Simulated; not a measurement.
Hf started on a Ba site in cubic perovskite BaZrO3, 40 atoms, charge +2

All numbers come from an electronic-structure code (PAW, plane waves, no spin–orbit coupling) at the single k point (¼, ¼, ¼) without its symmetry partners. The atoms were relaxed with PBEsol in a fixed cell; other functionals are single points on those atoms unless said otherwise. The valence top and gap of the host come from its small cell on a dense mesh, with the band extrema sought between the mesh points, lined up by the mean potential, PBEsol gap 3.17 eV, HSE06 gap 4.74 eV. The charge correction uses an assumed dielectric constant of 40.

Relaxed structure:

```
CELL_PARAMETERS angstrom
8.36196 0.00000 0.00000
0.00000 8.36196 0.00000
0.00000 0.00000 8.36196
ATOMIC_POSITIONS crystal
Ba 0.98408 0.99290 0.00017
Ba 0.98929 0.00163 0.50060
Ba 0.98908 0.50511 0.00116
Ba 0.97793 0.50818 0.50046
Ba 0.51166 0.98741 0.00075
Ba 0.50866 0.99316 0.50075
Ba 0.50609 0.50702 0.99999
Hf 0.39139 0.45042 0.50097
Zr 0.24043 0.23952 0.24145
Zr 0.24063 0.23967 0.76080
Zr 0.25549 0.74519 0.25075
Zr 0.25534 0.74531 0.75056
Zr 0.74135 0.25767 0.25627
Zr 0.74194 0.25744 0.74552
Zr 0.74866 0.75019 0.25288
Zr 0.74861 0.74992 0.74832
O 0.29027 0.24611 0.00130
O 0.22268 0.27769 0.50132
O 0.23861 0.73566 0.00110
O 0.31074 0.69559 0.50127
O 0.70797 0.25327 0.00128
O 0.79006 0.24804 0.50114
O 0.77665 0.75780 0.00126
O 0.74681 0.76202 0.50116
O 0.00176 0.24549 0.22226
O 0.00167 0.24543 0.78000
O 0.01025 0.75930 0.27230
O 0.01031 0.75954 0.73081
O 0.49620 0.29211 0.32432
O 0.49587 0.29163 0.67942
O 0.50544 0.75271 0.22310
O 0.50580 0.75249 0.78009
O 0.26579 0.99881 0.27243
O 0.26549 0.99872 0.73018
O 0.26240 0.49262 0.27261
O 0.26177 0.49263 0.73040
O 0.74083 0.00789 0.24881
O 0.74104 0.00793 0.75363
O 0.76970 0.50416 0.24136
O 0.77067 0.50433 0.76087
```

Chemical potentials μ are those of reference phases of the elements at zero temperature by the same functional (the usual solids, diamond for C, grey Sn, and the molecules H2, N2, O2, F2, Cl2, Br2 and S8).

```
functional  E(defect) − E(host) − Σ nμ + q·E_VBM (eV)  monopole (eV)  alignment (eV)  formation energy at E_F = VBM (eV)  moment (μB)                             wall time, shared host
    PBEsol                                      -3.08           0.24            0.41                               -2.43  0 (no spin)  57 s on 8 threads of Platinum 8259CL (relaxation)
     HSE06                                      -5.11           0.24            0.42                               -4.45  0 (no spin)            2.2 min on 8 threads of Platinum 8259CL
```

How does the monopole term follow by hand for this cubic cell?

q²·α·e²/(4πε₀)/(2εL) with the Madelung constant α = 2.837 and e²/4πε₀ = 14.40 eV·Å: 4 × 2.837 × 14.40 / (2 × 40 × 8.362) = 0.24 eV.

All elements are taken at their own reference at once; growth conditions shift these energies, within the limits that competing phases set.

The ideal cubic host may itself distort, and that gain is in these energies.

One k point and a cell of this size can leave errors of several tenths of an eV in such numbers.
